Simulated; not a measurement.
Theory: DFT PBE, scalar-relativistic, plane waves, PAW. Cutoff 420 eV, Γ-centred meshes of about 0.25 Å⁻¹ or finer for metals and 0.3 Å⁻¹ for insulators (2π included), Gaussian smearing. Collinear spin where magnetic atoms keep a moment.

These are static total energies at zero pressure.

Compare these two cells of LuFeN₂, each relaxed at this level.

A. (ferromagnetic moments up to 2.4 μB) Space group C2/m (No. 12), monoclinic, a = 6.124 Å, b = 3.020 Å, c = 5.687 Å, β = 119.3°. Around Lu lie 6 N at 2.28–2.39 Å, 2 Fe at 2.99 Å, 2 Lu at 3.02 Å and 4 Fe at 3.22 Å; around Fe lie 4 N at 2.00 Å, 2 N at 2.72 Å, 2 Lu at 2.99 Å, 2 Fe at 3.02 Å and 4 Lu at 3.22 Å; N is surrounded by 2 Fe at 2.00 Å and 3 Lu at 2.28–2.39 Å.

B. (ferromagnetic moments up to 1.8 μB) Space group P4/mmm (No. 123), tetragonal, a = 3.753 Å, c = 3.160 Å. Lu has 8 N at 2.45 Å and 8 Fe at 3.09 Å; Fe is surrounded by 4 N at 1.88 Å and 8 Lu at 3.09 Å; around N lie 2 Fe at 1.88 Å and 4 Lu at 2.45 Å.

Question: Which would you expect to be lower, and how large is the difference?

Answer: B is lower, by 94 meV/atom. A has Lu and Fe ordered on rock salt sites, space group C2/m (No. 12), 11.5 Å³/atom and no gap on its mesh; B has space group P4/mmm (No. 123), 11.1 Å³/atom and no gap. Counting N atoms around Fe and Lu (those within 1.25 times the shortest such distance or 1.15 times the sum of covalent radii), A has Lu 6, Fe 4 and B has Lu 8, Fe 4. The denser one is the lower, and pressure would at first widen the difference. Both come from trial cells of a structure search.

The magnetic state reached may not be the lowest. Cells relaxed within their symmetry can be saddle points. Some structure types and database cells were kept out of the candidates from the start, so a known form may be missing.

Wall-clock times, where recorded: PBE phonon run, 7.9 min on 3 threads; PBE cell relaxation (2 runs, 4 atoms), 6.7 to 29 min each on one thread. They ran on Arm Neoverse N1. Launch command of the longest: `dft run input.yaml --threads 1 --pin off --max-ram 2560MiB --backend cpu --events-out ev --progress --plain --runs-dir out`. The times give a sense of scale, and aren't a controlled comparison. The hosts were shared, so the times are rough. The program was a development build.
